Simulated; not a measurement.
The calculation used DFT PBE, scalar-relativistic, plane waves, PAW. All cells share a 420 eV cutoff and Γ-centred k meshes spaced at most about 0.3 Å⁻¹ (about 0.25 or finer for metals, 2π included). No spin polarisation in the final relaxations.

These are static total energies at zero pressure.

Compare these two cells of Zn₂CdSe₃, each relaxed at this level.

A.

```yaml
crystal:
  lattice:
    - [7.56031, 0.00000, 0.00000]
    - [-3.78016, 6.54742, 0.00000]
    - [0.00000, 0.00000, 3.02515]
  atoms:
    - { symbol: Zn, position: [0.66667, 0.33333, 0.50000] }
    - { symbol: Zn, position: [0.33333, 0.66667, 0.50000] }
    - { symbol: Cd, position: [0.00000, 0.00000, 0.50000] }
    - { symbol: Se, position: [0.00000, 0.50000, 0.00000] }
    - { symbol: Se, position: [0.50000, 0.50000, 0.00000] }
    - { symbol: Se, position: [0.50000, 0.00000, 0.00000] }
```

B.

```yaml
crystal:
  lattice:
    - [4.68802, 0.00000, 0.00000]
    - [-2.34401, 4.05994, 0.00000]
    - [0.00000, 0.00000, 10.26233]
  atoms:
    - { symbol: Zn, position: [0.33333, 0.66667, 0.50000] }
    - { symbol: Zn, position: [0.66667, 0.33333, 0.50000] }
    - { symbol: Cd, position: [0.00000, 0.00000, 0.50000] }
    - { symbol: Se, position: [0.00000, 0.00000, 0.76817] }
    - { symbol: Se, position: [0.00000, 0.00000, 0.23183] }
    - { symbol: Se, position: [0.00000, 0.00000, 0.00000] }
```

**Question.** Which form is favoured at zero pressure, and by what margin per atom?

**Answer.** A is lower, by 0.36 eV/atom. A has space group P6/mmm (No. 191), 25.0 Å³/atom and no gap on its mesh; B has space group P6/mmm (No. 191), 32.6 Å³/atom and no gap. Counting Se atoms around Cd and Zn (those within 1.25 times the shortest such distance or 1.15 times the sum of covalent radii, 1.27 where that leaves under three; the shortest distance is added where it exceeds 1.18 times the sum of covalent radii), A has Zn 6, Cd 12 from 4.1 Å and B has Zn 6 from 3.9 Å, Cd 2. B holds Se–Se units of three or more atoms (shortest 2.38 Å); in A the shortest Se–Se distance is 3.03 Å. The denser one is the lower, and pressure would at first widen the difference. In A, Zn has 6 Se at 2.66 Å and 2 Zn at 3.03 Å; Cd has 2 Cd at 3.03 Å; Se has 4 Zn at 2.66 Å and 2 Se at 3.03 Å. In B, Zn is surrounded by 3 Cd at 2.71 Å and 3 Zn at 2.71 Å; Cd has 6 Zn at 2.71 Å and 2 Se at 2.75 Å; Se on a site of symmetry 6mm is surrounded by 1 Se at 2.38 Å and 1 Cd at 2.75 Å; 1 more site not described. Both come from invented guesses. A third cell relaxed alike, in Cmmm, lies 0.43 eV/atom below the lower of the two.

A magnetic state wasn't ruled out in cells without spin, among them P6/mmm at 32.6 Å³/atom. Cells relaxed within their symmetry can be saddle points.

Timing: 3 of the runs behind this (PBE cell relaxation; inputs of 6 atoms) needed 2.7 to 6.4 min of wall time each, on one thread of Arm Neoverse V1. Launch command: `dft run input.yaml --threads 1 --pin off --max-ram 2560MiB --backend cpu --events-out ev --progress --plain --runs-dir out`. The hosts were shared, so the times are rough. The program was a development build.
